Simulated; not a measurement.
Input

```yaml
crystal:
  lattice:
    - [3.1891272082, 0.0, 0.0]
    - [0.0, 3.1891272082, 0.0]
    - [0.0, 0.0, 3.1891272082]
  atoms:
    - { symbol: Sb, position: [0.0, 0.0, 0.0] }
hamiltonian:
  xc: blyp
  pseudopotentials:
    kind: paw
    paw:
      Sb: "pseudopotentials/Sb.paw"
basis:
  ecutwfc: 420
  fft_grid_basis: typed
kpoints:
  mp_grid: { grid: [16, 16, 16], shift: [0, 0, 0] }
magnetization:
  spin_polarized: false
scf:
  occupations: { method: fermi_dirac, width: 0.1 }
```

Output

```
Engine: dft, aarch64-unknown-linux-gnu
Pseudopotentials: kind: paw
Pseudopotential: Sb, paw, valence charge 15, recommended cutoff 420 eV (normal) 
Functional definition: BLYP
  parameter beta = 0.0042
  parameter a = 0.04918
  parameter b = 0.132
  parameter c = 0.2533
  parameter d = 0.349
  exchange = b88_x(beta = beta)
  correlation = lyp_c(a = a, b = b, c = c, d = d)
Crystal: 1 atoms, lattice volume = 32.435 Å³
Basis set: ecut = 420 eV, 619 PW (Γ), exchange–correlation on 48×48×48 points (8 copies of the dense FFT grid, shifted against one another)
Bands: 12, of which v1, the nominal top of the filled ones, is band 8 counted from 1 (7 counted from 0)
Symmetry: 48 space group operations
Space group: Pm-3m (ITA 221), of the structure as read, at distance tolerance 3.2e-5 Å
k-points: 165 of 4096
Non-local potential: Sb, projectors of the file, l = 0: 2, l = 1: 2, l = 2: 2, l = 3: 2
PAW form: soft (Blöchl's): semilocal exchange-correlation on the pseudo side does not see the compensation charge
PAW frozen core: Sb, regenerated for the run's functional, and the local potential with it (the file was generated under x = pbe(κ = 0.804, μ = 0.2195149727645171), c = pbe(β = 0.06672455060314922))
PAW one-centre angular grid: Sb, 590 points (default); XC on 64 Gauss nodes
Initial density: superposition of atomic densities (neutral atoms: chi_scale 0, normalization atom), corrected by the library's trained network
Initial wavefunctions: pseudopotential atomic-orbital guess
Functional: x = b88, c = lyp
SCF iter   1: F=—  HF=-6501.148677 eV  |F-HF|=—  |Δ(HF+E_count)|=         —  Δρ=5.71e-3  dr2=1.08e-2  ethr=1.77e-3  ⟨swp⟩=5.2  Hψ=11752  notcnv=0
SCF iter   2: F=—  HF=-6501.145931 eV  |F-HF|=—  |Δ(HF+E_count)|=   2.75e-3  Δρ=3.68e-3  dr2=5.27e-3  ethr=7.20e-5  ⟨swp⟩=1.2  Hψ=3350  notcnv=0
SCF iter   3: F=—  HF=-6501.144365 eV  |F-HF|=—  |Δ(HF+E_count)|=   1.57e-3  Δρ=6.33e-4  dr2=1.06e-4  ethr=3.52e-5  ⟨swp⟩=2.1  Hψ=2304  notcnv=0
SCF iter   4: F=—  HF=-6501.144439 eV  |F-HF|=—  |Δ(HF+E_count)|=   7.43e-5  Δρ=6.87e-4  dr2=1.11e-4  ethr=7.08e-7  ⟨swp⟩=2.0  Hψ=3223  notcnv=0
SCF iter   5: F=—  HF=-6501.144368 eV  |F-HF|=—  |Δ(HF+E_count)|=   7.11e-5  Δρ=1.34e-4  dr2=3.97e-6  ethr=7.08e-7  ⟨swp⟩=2.0  Hψ=3187  notcnv=0
SCF iter   6: F=—  HF=-6501.144364 eV  |F-HF|=—  |Δ(HF+E_count)|=   3.90e-6  Δρ=1.70e-6  dr2=4.89e-10  ethr=6.67e-10  ⟨swp⟩=2.0  Hψ=6175  notcnv=0
SCF iter   7: F=-6501.144364 eV  HF=-6501.144364 eV  |F-HF|=1.09e-11  |Δ(HF+E_count)|=  2.44e-10  Δρ=1.65e-7  dr2=5.37e-12  ethr=3.26e-12  ⟨swp⟩=1.0  Hψ=5912  notcnv=0
SCF 1 converged in 7 iterations: F = -6501.144364 eV  dr2 = 5.37e-12
SCF converged after 7 iterations
Free energy (F): -6501.144364 eV
Harris-Foulkes:  -6501.144364 eV  (|F-HF|=1.09e-11)
Internal energy: -6501.124235 eV  (E = F + TS)
E sigma→0 (E₀):  -6501.134299 eV
Entropy (-TS):   -0.020129 eV (-20.129 meV/atom)
Fermi energy:    9.161750 eV
--- Per-component energies (eV) ---
  E_band       = -176.746453
  E_kinetic    = 207.041625
  E_local      = -1633.579469  (includes V_loc(G=0)·N_el)
  E_nonlocal   = 358.355028
  E_hartree    = 737.519221
  E_xc         = -136.385070
  E_vxc        = -93.218809  (∫ρ·V_xc dr)
  E_paw        = -4592.760784  (= ΣΔE_a)
  E_vpaw       = -490.383220  (= ΣTr[D̂ρ^β])
  E_aug_tail   = -0.000002  (compensation charges beyond the density's cutoff)
  E_ewald      = -1441.243467
  E_core_change = -0.071317  (= ΣΔE_core)
  E_smearing   = -0.020129  (= −TS)
  E_closure    = -0.000000  (closes the sum)
  Σ components = -6501.144364   (vs F -6501.144364, Δ=0.00e0)
```

Timing: the run behind this needed 2.8 s on 2 threads (processor not recorded). The program was a development build.
